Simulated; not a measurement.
The numbers come from plane-wave PAW DFT: r2SCAN, no spin polarisation, 500 eV, 7×7×4 Γ-centred k points, fermi-dirac occupations (width 0.1 eV). Nothing was relaxed.

Computed maps in the lattice plane spanned by a (left to right, 4.32 Å, 13 points from zero) and b (bottom to top, 4.32 Å, 13 points from zero), 60° apart, at height 0.250 along c. The fields are smooth PAW ones with compensation charges, not the true ones near nuclei.

Valence density. Digits on a logarithmic scale: 0 up to 0.03 e/Å³, each further digit a factor of 1.6, 9 from 1.3 e/Å³ up:
```
9963334443336
4643233333323
3443332222233
4555433222233
5666654322234
5677765432234
5777777543234
5676367653333
4677337764323
3567767765333
4456777765446
9645667665469
9943455554349
```

ELF. Ten even steps from '0' (0.00) to '9' (1.00):
```
9910357775302
0100123443210
2112321111123
7777753100135
8888887410147
8888888741147
8873378873137
8870007885225
7883003887313
2788303887200
0178877887101
9117888887119
9902788887209
```

The cell is Li3P. Which atoms lie within 0.2 Å of this plane, and where (fractions of a and b)?

P at (0.33, 0.33), Li at (0.00, 0.00). The whole cell:
```
CELL_PARAMETERS angstrom
2.16017 3.74152 0.00000
-2.16017 3.74152 0.00000
0.00000 0.00000 7.69133
ATOMIC_POSITIONS crystal
P 0.33330 0.33340 0.25000
P 0.66660 0.66670 0.75000
Li 0.00000 0.00000 0.25000
Li 0.00000 0.00000 0.75000
Li 0.33330 0.33340 0.59700
Li 0.66660 0.66670 0.09700
Li 0.33330 0.33340 0.90300
Li 0.66670 0.66670 0.40300
```

Origin: a known structure type with other elements, at an estimated volume, so it need not be a known compound.

Cost: the run behind this (8 atoms in its input) took 74 s of wall time on one thread (processor not recorded). The program was a development build.
